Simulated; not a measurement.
# V3O: from a trial structure to a relaxed crystal

Method: DFT PBE, scalar-relativistic, plane waves, PAW. Cutoff 420 eV, Γ-centred k mesh, Gaussian smearing, no spin polarisation in the final step.

The start puts V3O on the anti-BiF3 (D0_3) structure type (Fm-3m, No. 225), with O in place of Bi, V in place of F, at a guessed volume.

```yaml
crystal:
  lattice:
    - [0.00000, 2.97823, 2.97823]
    - [2.97823, 0.00000, 2.97823]
    - [2.97823, 2.97823, 0.00000]
  atoms:
    - { symbol: V, position: [0.50000, 0.50000, 0.50000] }
    - { symbol: V, position: [0.25000, 0.25000, 0.25000] }
    - { symbol: V, position: [0.75000, 0.75000, 0.75000] }
    - { symbol: O, position: [0.00000, 0.00000, 0.00000] }
```

Cell and atoms relax at zero pressure; the relaxation can't lower the symmetry of the start. After a coarse first stage the cell is made exact in the group found at 0.06 Å.

The zero of energy is the elements' standard structures at the same level (O₂ as a molecule); no fitted shifts are applied.

Problem. Describe the relaxed structure.

Solution. It keeps Fm-3m (No. 225). The result has the BiF3 (D0_3) structure. Conventional cell: a = 5.742 Å. V on Wyckoff site b (1 atom of the primitive cell) is coordinated by 8 V at 2.49 Å and 6 O at 2.87 Å; V on Wyckoff site c (2 atoms of the primitive cell) is coordinated by 4 O at 2.49 Å, 4 V at 2.49 Å and 6 V at 2.87 Å; around O lie 8 V at 2.49 Å and 6 V at 2.87 Å.

```
V O
1.0
     0.00000    2.87079    2.87079
     2.87079    0.00000    2.87079
     2.87079    2.87079    0.00000
V O
3 1
Direct
  0.50000 0.50000 0.50000
  0.25000 0.25000 0.25000
  0.75000 0.75000 0.75000
  0.00000 0.00000 0.00000
```

Problem. What are its volume, energy, density and gap?

Solution. The volume per atom is 11.83 Å³, the density is 5.92 g/cm³ and the energy over the elements is 0.37 eV/atom. The gap on the 14×14×14 mesh is 0 eV (a metal).

The final run used a 14×14×14 mesh on its 4-atom cell and 0.10 eV smearing. The k mesh leaves about 4 meV/atom of noise in metals. Symmetry constrained the relaxation, so the result can be a saddle point. The steps took roughly 40 core-seconds in all.

Cost: 3 runs of about 0.64 core-minutes in all, on Intel Xeon Platinum 8488C (Sapphire Rapids) (shared hosts).